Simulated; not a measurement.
Structure search for Si4P

These are results of an electronic-structure code, DFT PBE, scalar-relativistic, plane waves, PAW, not measurements. All cells share a 420 eV cutoff and Γ-centred k meshes spaced at most about 0.3 Å⁻¹ (about 0.25 or finer for metals, 2π included). No spin polarisation.

The zero of energy is the elements' standard structures at the same level; no fitted shifts are applied. The references include black phosphorus.

All energies are static (0 K, no zero-point motion). Only the structures computed here compete, so a lower one can exist. The k mesh leaves some 4 meV/atom of noise in the energy of each metallic cell. The reference form of P is held partly by dispersion forces, which this level lacks.

Invented guesses were relaxed alike, and ends that match in structure were merged. ΔE counts from the first row. Coordination counts Si atoms around P (those within 1.25 times the shortest such distance or 1.15 times the sum of covalent radii, 1.27 where that leaves under three; a plus sign parts nearer from farther groups; the shortest distance is added where it exceeds 1.18 times the sum of covalent radii). The ends were matched against large subsets of the Crystallography Open Database and the Materials Project, so a missing match doesn't prove that a structure is unreported.

| # | reached from | type and space group | atoms | Å³/atom | coordination | ΔE (meV/atom) | gap on mesh (eV) | in databases |
| --- | --- | --- | --- | --- | --- | --- | --- | --- |
| 1 | 5-, 6-connected net, elements by coordination, changed on relaxing | C2/m (No. 12) | 5 | 15.9 | P 6 | 0 | 0.00 | no match |
| 2 | a relaxed cell, shaken at random and relaxed again | Fddd (No. 70) | 10 | 15.1 | P 4+4 | 7 | 0.00 | no match |
| 3 | TiAu4 type (I4/m), changed on relaxing | I4/mmm (No. 139) | 5 | 15.1 | P 8 | 155 | 0.00 | no match |
| 4 | EuAl4 type (I4/mmm) | I4/mmm (No. 139) | 5 | 16.9 | P 18 from 3.1 Å | 299 | 0.00 | no match |
| 5 | Hg4Pt type (Im-3m) | Im-3m (No. 229) | 5 | 16.9 | P 8 | 394 | 0.00 | no match |
| 6 | random cell | Pm-3m (No. 221) | 5 | 19.2 | P 12+8 from 3.2 Å | 763 | 0.00 | no match |
| 7 | random cell | P-6m2 (No. 187) | 5 | 23.0 | P 3 | 874 | 0.00 | no match |
| 8 | random cell | P6/mmm (No. 191) | 5 | 22.7 | P 2+6 | 895 | 0.00 | no match |

The lowest: Space group C2/m (No. 12), monoclinic, a = 10.712 Å, b = 3.385 Å, c = 4.491 Å, β = 103.1°. Si on its first site has 4 Si at 2.47–2.57 Å and 2 P at 2.48 Å; Si on its second site has 1 P at 2.51 Å and 5 Si at 2.52–2.57 Å; P is surrounded by 6 Si at 2.48–2.51 Å. Its energy over the elements is +0.26 eV/atom. It can't be a ground state, since the elements alone are lower. An observed structure of this formula, if there is one, may be missing.

```cif
data_structure
_symmetry_space_group_name_H-M 'C2/m'
_symmetry_Int_Tables_number 12
_cell_length_a 10.7116
_cell_length_b 3.3853
_cell_length_c 4.4909
_cell_angle_alpha 90.000
_cell_angle_beta 103.088
_cell_angle_gamma 90.000
_cell_volume 158.62
loop_
_atom_site_label
_atom_site_type_symbol
_atom_site_symmetry_multiplicity
_atom_site_Wyckoff_symbol
_atom_site_fract_x
_atom_site_fract_y
_atom_site_fract_z
_atom_site_occupancy
Si1 Si 4 i 0.40479 0.00000 0.61211 1
Si2 Si 4 i 0.29972 0.50000 0.19976 1
P1 P 2 a 0.00000 0.00000 0.00000 1
```

The second: Space group Fddd (No. 70), orthorhombic, a = 2.614 Å, b = 6.789 Å, c = 34.055 Å. Around Si on its first site lie 6 Si at 2.49–2.61 Å; Si on its second site is surrounded by 2 P at 2.49 Å and 4 Si at 2.49–2.61 Å; P is surrounded by 4 Si at 2.49 Å, 2 P at 2.61 Å and 4 Si at 3.10 Å. Counting Si atoms around P, the first has P 6 and the second has P 4+4. The first holds Si–Si bonds in all directions (shortest 2.47 Å); the second holds Si–Si nets (shortest 2.49 Å). Shaken at random and relaxed again, row 7 falls into row 2, 0.87 eV/atom lower, so it is a saddle point or a shallow minimum. Cells without such a test can be saddle points.

```
CELL_PARAMETERS angstrom
0.00000 3.39442 17.02775
1.30696 0.00000 17.02775
1.30696 3.39442 0.00000
ATOMIC_POSITIONS crystal
Si 0.59990 0.59990 0.40010
Si 0.84990 0.84990 0.65010
Si 0.45013 0.45013 0.04987
Si 0.20013 0.20013 0.79987
Si 0.04987 0.04987 0.45013
Si 0.79987 0.79987 0.20013
Si 0.40010 0.40010 0.59990
Si 0.65010 0.65010 0.84990
P 0.00000 0.00000 0.00000
P 0.25000 0.25000 0.25000
```

Some candidate types were left out of the draw beforehand, so a known form may be missing.
